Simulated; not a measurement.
Input

```yaml
crystal:
  lattice:
    - [-1.9147282163, 1.9149474417, 1.3809154173]
    - [1.9149474417, -1.9147282163, 1.3809154173]
    - [3.4945033759, 3.4945033759, -1.3805139055]
  atoms:
    - { symbol: Nb, position: [8.80706e-05, 0.9999119294, 1.0] }
    - { symbol: Nb, position: [0.7499119294, 0.2500880706, 0.5] }
hamiltonian:
  xc: pbe
  pseudopotentials:
    kind: paw
    paw:
      Nb: "pseudopotentials/Nb.paw"
basis:
  ecutwfc: 420
  fft_grid_basis: typed
kpoints:
  mp_grid: { grid: [21, 21, 11], shift: [0, 0, 0] }
magnetization:
  spin_polarized: false
scf:
  occupations: { method: fermi_dirac, width: 0.1 }
```

Terminal output

```
Engine: dft, x86_64-unknown-linux-gnu
Pseudopotentials: kind: paw
Pseudopotential: Nb, paw, valence charge 13, recommended cutoff 420 eV (normal) 
Functional definition: PBE
  parameter kappa = 0.804
  parameter beta = 0.06672455060314922
  exchange = pbe_x(kappa = kappa, mu = beta*pi^2/3)
  correlation = pbe_c(beta = beta)
Crystal: 2 atoms, lattice volume = 36.962 Å³
Basis set: ecut = 420 eV, 729 PW (Γ)
Bands: 17, of which v1, the nominal top of the filled ones, is band 13 counted from 1 (12 counted from 0)
Symmetry: 4 space group operations
Space group: C2/c (ITA 15), of the structure as read, at distance tolerance 3.3e-5 Å
k-points: 1276 of 4851
Non-local potential: Nb, projectors of the file, l = 0: 3, l = 1: 2, l = 2: 2, l = 3: 1
PAW form: soft (Blöchl's): semilocal exchange-correlation on the pseudo side does not see the compensation charge
PAW one-centre angular grid: Nb, 590 points (default); XC on 64 Gauss nodes
Initial density: superposition of atomic densities (neutral atoms: chi_scale 0, normalization atom), corrected by the library's trained network
Initial wavefunctions: pseudopotential atomic-orbital guess
Functional: x = pbe(κ = 0.804, μ = 0.2195149727645171), c = pbe(β = 0.06672455060314922)
SCF iter   1: F=—  HF=-9104.314472 eV  |F-HF|=—  |Δ(HF+E_count)|=         —  Δρ=3.58e-3  dr2=3.15e-3  ethr=1.77e-3  ⟨swp⟩=5.1  Hψ=95089  notcnv=0
SCF iter   2: F=—  HF=-9104.314238 eV  |F-HF|=—  |Δ(HF+E_count)|=   2.34e-4  Δρ=2.10e-3  dr2=1.17e-3  ethr=1.21e-5  ⟨swp⟩=1.6  Hψ=35351  notcnv=0
SCF iter   3: F=—  HF=-9104.314129 eV  |F-HF|=—  |Δ(HF+E_count)|=   1.09e-4  Δρ=3.35e-4  dr2=3.44e-5  ethr=4.49e-6  ⟨swp⟩=2.4  Hψ=31999  notcnv=0
SCF iter   4: F=—  HF=-9104.314116 eV  |F-HF|=—  |Δ(HF+E_count)|=   1.31e-5  Δρ=5.97e-5  dr2=5.41e-7  ethr=1.32e-7  ⟨swp⟩=2.0  Hψ=37634  notcnv=0
iter 5 did not close the SCF: its close was put off for the readings that it lacked (scf_convergence_deferred on its scf_iter line)
SCF iter   5: F=-9104.314117 eV  HF=-9104.314117 eV  |F-HF|=6.95e-9  |Δ(HF+E_count)|=   1.04e-7  Δρ=1.24e-5  dr2=2.88e-8  ethr=2.08e-9  ⟨swp⟩=2.0  Hψ=37975  notcnv=0
SCF iter   6: F=-9104.314117 eV  HF=-9104.314117 eV  |F-HF|=1.46e-11  |Δ(HF+E_count)|=   1.13e-9  Δρ=1.48e-6  dr2=3.24e-10  ethr=1.11e-10  ⟨swp⟩=1.0  Hψ=63687  notcnv=0
SCF 1 converged in 6 iterations: F = -9104.314117 eV  dr2 = 3.24e-10
SCF converged after 6 iterations
Free energy (F): -9104.314117 eV
Harris-Foulkes:  -9104.314117 eV  (|F-HF|=1.46e-11)
Internal energy: -9104.239660 eV  (E = F + TS)
E sigma→0 (E₀):  -9104.276888 eV
Entropy (-TS):   -0.074457 eV (-37.228 meV/atom)
Fermi energy:    17.451184 eV
--- Per-component energies (eV) ---
  E_band       = -148.615465
  E_kinetic    = 789.332999
  E_local      = -1425.394144  (includes V_loc(G=0)·N_el)
  E_nonlocal   = 239.865841
  E_hartree    = 444.345163
  E_xc         = -350.986545
  E_vxc        = -425.767409  (∫ρ·V_xc dr)
  E_paw        = -6146.834457  (= ΣΔE_a)
  E_vpaw       = -215.342773  (= ΣTr[D̂ρ^β])
  E_aug_tail   = 0.000014  (compensation charges beyond the density's cutoff)
  E_ewald      = -2654.568530
  E_smearing   = -0.074457  (= −TS)
  E_closure    = 0.000000  (closes the sum)
  Σ components = -9104.314117   (vs F -9104.314117, Δ=0.00e0)
```

Launched by

```sh
dft run input.yaml --threads 1 --pin off --max-ram 3584MiB --backend cpu --events-out ev --progress --plain --runs-dir out
```

On 1 thread of Intel(R) Xeon(R) Platinum 8259CL CPU @ 2.50GHz (Skylake/Cascade Lake) (shared host) this took about 42 s of wall time and 42 s of CPU time.
